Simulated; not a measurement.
Wurtzite ZnO, relaxed with r2SCAN in a plane-wave code. The symmetry is P6_3mc (No. 186, hexagonal); a = 3.235 Å, c = 5.211 Å in the conventional setting, 11.81 Å³ an atom. Around Zn lie 4 O at 1.97–1.98 Å; around O lie 4 Zn at 1.97–1.98 Å.

The axes x, y and z are those of this cell:
```
CELL_PARAMETERS angstrom
3.23534 0.00000 0.00000
-1.61767 2.80189 0.00000
0.00000 0.00000 5.21095
ATOMIC_POSITIONS crystal
Zn 0.33333 0.66667 0.99765
Zn 0.66667 0.33333 0.49765
O 0.33333 0.66667 0.37735
O 0.66667 0.33333 0.87735
```

Unstrained: With PBE the gap is 0.808 eV and direct, at Γ. The r2SCAN gap is direct at Γ: 1.238 eV. With HSE06 the gap is 2.532 eV and direct, at Γ. Meshes: PBE 12×12×6, r2SCAN 12×12×6, HSE06 6×6×4. Strains are changes of length per length. After each strain the atoms were relaxed again with r2SCAN within the symmetry that the strain leaves, so tilts or polar shifts that break it weren't tested; points keep the names that they have in the unstrained zone. The values are computed, spin-unpolarised, and not measurements.

Q: Estimate what uniaxial -1.31 % along z, other directions held does to the gap.

A: PBE: the gap goes from 0.808 to 0.843 eV (+0.035 eV); with r2SCAN the top three valence levels at Γ, grouped 2+1 from the top over 96 meV, become 2+1 over 102 meV. r2SCAN: the gap goes from 1.238 to 1.272 eV (+0.034 eV). HSE06: the gap goes from 2.532 to 2.578 eV (+0.046 eV). The r2SCAN energy rises by 1.4 meV an atom.

Q: Estimate what uniaxial +5.29 % along x, other directions held does to the gap.

A: PBE: the gap goes from 0.808 to 0.700 eV (-0.108 eV); with r2SCAN the top three valence levels at Γ, grouped 2+1 from the top over 96 meV, become 1+1+1 over 116 meV. r2SCAN: the gap goes from 1.238 to 1.129 eV (-0.109 eV). HSE06: the gap goes from 2.532 to 2.380 eV (-0.152 eV). The r2SCAN energy rises by 20.8 meV an atom.

The meshes of the hybrids are coarse, so their gaps aren't converged to the digits shown.

The splittings at Γ are without spin-orbit coupling, which regroups them where it is of like size or larger.

Wall time of the runs with 4 atoms in the input: PBE single point (3 runs), 2.4 to 6.2 s each on 2 to 4 threads; r2SCAN single point (3 runs), 5.3 to 14 s each on 2 to 4 threads; HSE06 single point (3 runs), 32 to 46 s each on 2 to 4 threads, plus one NVIDIA H100 GPU for one of the runs. They ran on 2 to 4 threads of AMD EPYC 7R13 (Zen 3) or Arm Neoverse V2, plus one NVIDIA H100 GPU for one of the runs. Launch command of the longest: `dft run input.yaml --threads 4 --pin off --max-ram 3686MiB --backend cpu --events-out ev --progress --plain --runs-dir out`. This isn't a like-for-like benchmark. The hosts were shared with other jobs. The program was a development build.
